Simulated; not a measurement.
CoP₂: from a trial structure to a relaxed crystal

Computed with DFT PBE, scalar-relativistic, plane waves, PAW. Cutoff 420 eV, Γ-centred k mesh, Gaussian smearing, no spin polarisation in the final step.

The start puts CoP₂ on the sites of a reported ThCu2 cell (P6/mmm, No. 191), with Co in place of Th, P in place of Cu, at a guessed volume.

```
Co P
1.0
     3.84056    0.00000    0.00000
    -1.92028    3.32602    0.00000
     0.00000    0.00000    3.03202
Co P
1 2
Direct
  0.00000 0.00000 0.00000
  0.33333 0.66667 0.50000
  0.66667 0.33333 0.50000
```

Steps on the 12×12×16 mesh (3 atoms). 9 of 11 steps are shown, and the free energy counts from the last. Trial steps that were taken back and renewals of the plane-wave basis can be among the rows.

```tsv
step	ΔF (meV/atom)	V (Å³/atom)	P (GPa)
1	154.1	12.91	3.19
2	104.7	12.68	2.63
3	49.1	12.60	0.19
4	9.6	12.31	1.07
5	11.5	12.26	0.47
6	2.2	12.46	-1.31
7	1.5	12.33	0.02
9	0.1	12.33	0.31
11	0.0	12.36	0.02
```

A final relaxation ran on a 12×12×16 mesh. The relaxed crystal, P6/mmm (No. 191):

Space group P6/mmm (No. 191). a = 4.126 Å, b = 4.126 Å, c = 2.515 Å, α = 90.00°, β = 90.00°, γ = 120.00°
```
atom site symmetry x y z
  Co    1a     6/mmm  0.0000  0.0000  0.0000
   P    2d      -6m2  0.3333  0.6667  0.5000
```

| Item | Value |
| --- | --- |
| Volume per atom | 12.36 Å³ |
| Density | 5.41 g/cm³ |
| Energy over the elements | 0.52 eV/atom |
| Gap on the 12×12×16 mesh | 0 eV (a metal) |

Formation energies are uncorrected and refer to the elements' standard structures at the same level.

The final run used a 12×12×16 mesh on its 3-atom cell and 0.10 eV smearing. The k mesh leaves about 4 meV/atom of noise in metals.

Symmetry constrained the relaxation, so the result can be a saddle point.

Cost: 2 runs of about 1.7 core-minutes in all, on Arm Neoverse V1 (shared hosts).